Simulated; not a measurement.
## CaF₂: from a trial structure to a relaxed crystal

Theory: DFT PBE, scalar-relativistic, plane waves, PAW. Cutoff 420 eV, Γ-centred k mesh, Gaussian smearing, no spin polarisation in the final step.

CaF₂ was placed on the ThSi2 structure type (I4_1/amd, No. 141), with Ca in place of Th, F in place of Si, at a guessed volume.

```xyz
6
Lattice="-1.8248 1.8248 6.3447 1.8248 -1.8248 6.3447 1.8248 1.8248 -6.3447" Properties=species:S:1:pos:R:3 pbc="T T T"
Ca    0.0000    0.0000    0.0000
Ca    0.0000    1.8248    3.1723
F     0.0000    0.0000    5.2851
F     1.8248    0.0000    2.1128
F     1.8248    0.0000    4.2319
F     0.0000    0.0000    7.4042
```

Steps on the 10×10×10 mesh (6 atoms). 12 of 50 steps are shown, and the free energy counts from the last. Trial steps that were taken back and renewals of the plane-wave basis can be among the rows.

| step | ΔF (meV/atom) | V (Å³/atom) | P (GPa) | largest force component (eV/Å) |
| --- | --- | --- | --- | --- |
| 1 | 872.0 | 14.08 | 2.33 | 0.114 |
| 5 | 320.0 | 12.79 | 1.12 | 0.138 |
| 10 | 271.8 | 12.47 | -0.05 | 0.001 |
| 14 | 79.4 | 13.19 | 2.94 | 0.024 |
| 19 | 34.3 | 13.71 | 2.68 | 0.017 |
| 23 | 19.4 | 14.89 | 0.00 | 0.001 |
| 28 | 2.6 | 15.60 | 0.25 | 0.005 |
| 32 | 1.3 | 16.29 | 0.04 | 0.000 |
| 37 | 1.0 | 16.64 | 0.00 | 0.001 |
| 41 | 0.1 | 16.79 | 0.02 | 0.002 |
| 46 | 0.3 | 16.99 | 0.00 | 0.003 |
| 50 | 0.0 | 17.04 | 0.01 | 0.000 |

A final relaxation ran on a 10×10×10 mesh. The relaxed crystal, I4_1/amd (No. 141):

Space group I4_1/amd:1 (No. 141). a = 3.011 Å, b = 3.011 Å, c = 22.553 Å, α = 90.00°, β = 90.00°, γ = 90.00°
```tsv
atom	site	symmetry	x	y	z
Ca	4a	-4m2	0.0000	0.0000	0.0000
F	8e	2mm.	0.0000	0.0000	0.4482
```

For CaF₂, the volume per atom is 17.0 Å³. The density is 2.5 g/cm³. The energy over the elements is -3.439 eV/atom. The gap on the 10×10×10 mesh is 4.86 eV.

Formation energies are uncorrected and refer to the elements' standard structures at the same level (F₂ as a molecule).

The final run used a 10×10×10 mesh on its 6-atom cell and 0.02 eV smearing. Weakly bound directions are ill-defined at this level, which has no dispersion term.

A structure relaxed within its symmetry needn't be a true minimum.

Cost: 3 runs of about 12 core-minutes in all, on Intel Xeon Platinum 8375C (Ice Lake) (shared hosts).